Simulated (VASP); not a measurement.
The system is CuO.

```
Cu O
1.0
     2.83633    0.00000    0.00000
    -1.41816    2.45633    0.00000
     0.00000    0.00000    2.76811
Cu O
1 1
Direct
  0.00000 0.00000 0.00000
  0.66667 0.33333 0.50000
```

Measurements of this composition are mostly on another form, of space group No. 15.

* Program: VASP 6.6.1
* Task: relaxation of cell and atoms
* Functional: r2SCAN
* Dispersion: rVV10
* Potentials or basis: VASP PAW PBE potentials, release 64 (Cu, O)
* Cutoff: 600 eV
* k mesh: 11 × 11 × 10
* Occupations: gaussian, width 0.05 eV
* Spin: no spin polarisation

At the start: pressure -9.1 GPa; volume 9.64 Å³/atom.

**Question.** Where does the relaxation end?

**Answer.** Over 5 steps the energy falls by 23.0 meV/atom and the volume is 9.23 Å³/atom (-4.3 %); space group P-6m2 (No. 187, to 0.05 Å).

Step by step:
| step | energy change (eV) | largest force (eV/Å) | pressure (GPa) | volume (Å³) |
| --- | --- | --- | --- | --- |
| 1 | 0.0000 | 0.0000 | -9.10 | 19.29 |
| 2 | -0.0294 | 0.0000 | 8.14 | 17.79 |
| 3 | -0.0424 | 0.0000 | 1.26 | 18.30 |
| 4 | -0.0457 | 0.0000 | 0.29 | 18.42 |
| 5 | -0.0459 | 0.0000 | -0.03 | 18.46 |

Final structure:
```cif
data_structure
_symmetry_space_group_name_H-M 'P 1'
_symmetry_Int_Tables_number 1
_cell_length_a 2.8343
_cell_length_b 2.8343
_cell_length_c 2.6542
_cell_angle_alpha 90.000
_cell_angle_beta 90.000
_cell_angle_gamma 120.000
_cell_volume 18.46
loop_
_atom_site_label
_atom_site_type_symbol
_atom_site_fract_x
_atom_site_fract_y
_atom_site_fract_z
_atom_site_occupancy
Cu1 Cu 0.00000 0.00000 0.00000 1
O1 O 0.66667 0.33333 0.50000 1
```

Caveat: the PAW data sets were made with another functional, which shifts forces and pressure a little; an odd number of electrons without spin polarisation forces a metal; a magnetic or distorted state may lie lower; the run has no spin polarisation.

Run time: the VASP run behind this (2 atoms in its input) took 4.8 min of wall time on one MPI rank of Intel Xeon Platinum 8488C (Sapphire Rapids). Command: `mpirun -np 1 vasp_std > vasp.out`. The host was shared, so the time is rough.
